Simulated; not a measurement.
Level of theory: DFT PBE, scalar-relativistic, plane waves, PAW. Cutoff 420 eV, Γ-centred meshes of about 0.25 Å⁻¹ or finer for metals and 0.3 Å⁻¹ for insulators (2π included), Gaussian smearing. Collinear spin where magnetic atoms keep a moment.

Relaxed structures of NiMoIrPdW, with energies over the first row. Coordination counts all near atoms (those within 1.25 times the shortest distance at each site; a plus sign parts nearer from farther groups).

| # | form | sites | V (Å³/atom) | coordination | ΔE (meV/atom) | moments |
| --- | --- | --- | --- | --- | --- | --- |
| 1 | P3m1 | Ni 1b; Mo 1a; Pd 1c; Ir 1c; W 1b | 14.6 | Ni 12, Mo 12, Pd 12, Ir 12, W 12 | 0 | no moments |
| 2 | P3m1 | Ni 1a; Mo 1c; Pd 1b; Ir 1b; W 1c | 16.1 | Ni 3+6, Mo 8, Pd 11, Ir 11, W 4+7 | 170 | no moments |

A further structure, relaxed alike (no moments):

Space group P-3m1 (No. 164). a = 2.771 Å, b = 2.771 Å, c = 22.020 Å, α = 90.00°, β = 90.00°, γ = 120.00°
| atom | site | symmetry | x | y | z |
| --- | --- | --- | --- | --- | --- |
| Ni | 2d | 3m. | 0.3333 | 0.6667 | 0.8508 |
| Mo | 2d | 3m. | 0.6667 | 0.3333 | 0.7606 |
| Pd | 2d | 3m. | 0.3333 | 0.6667 | 0.0533 |
| Ir | 2d | 3m. | 0.3333 | 0.6667 | 0.6583 |
| W | 2d | 3m. | 0.3333 | 0.6667 | 0.4442 |

Question: Place it among the others.

Answer: It is the lowest, 14 meV/atom below row 1, with space group P-3m1 (No. 164) and 14.6 Å³/atom. Counting all near atoms, this cell and row 1 both have Ni 12, Mo 12, Pd 12, Ir 12, W 12. Ni has 3 Mo at 2.55 Å, 3 Pd at 2.65 Å and 6 Ni at 2.77 Å; Mo is surrounded by 3 Ni at 2.55 Å, 3 Ir at 2.76 Å and 6 Mo at 2.77 Å; around Pd lie 3 Ni at 2.65 Å and 9 Pd at 2.77–2.84 Å; Ir has 3 Mo at 2.76 Å, 3 W at 2.77 Å and 6 Ir at 2.77 Å; W is surrounded by 3 Ir at 2.77 Å and 9 W at 2.77–2.93 Å.

For metals, differences of a few meV/atom aren't resolved. Spin–orbit coupling, which can matter for Ir and W, is left out. A magnetic state wasn't ruled out in cells without spin, among them P3m1 at 16.1 Å³/atom. Trial moments fell under 0.15 μB along the way in P-3m1 and P3m1; another start might hold them. With atoms moved at random, the further cell came back. Row 1 and row 2 had no clear such test and can be saddle points. Some candidate types were left out of the draw beforehand, so a known form may be missing.

Timing: 7 of the runs behind this (1 unconverged or failed) lasted 1.8 to 14 min of wall time each (median 3.4 min), on 1 to 15 threads of Intel Xeon Platinum 8259CL (Skylake/Cascade Lake). For example: PBE cell relaxation (5 runs, 5 to 10 atoms), 1.8 to 3.6 min each on one thread; PBE phonon run, 14 min on 15 threads. Launch command of the longest: `dft run input.yaml --threads 15 --pin off --max-ram 42240MiB --backend cpu --events-out ev --progress --plain --runs-dir out`. Each time covers all that its run computed. The hosts were shared with other jobs. The program was a development build.
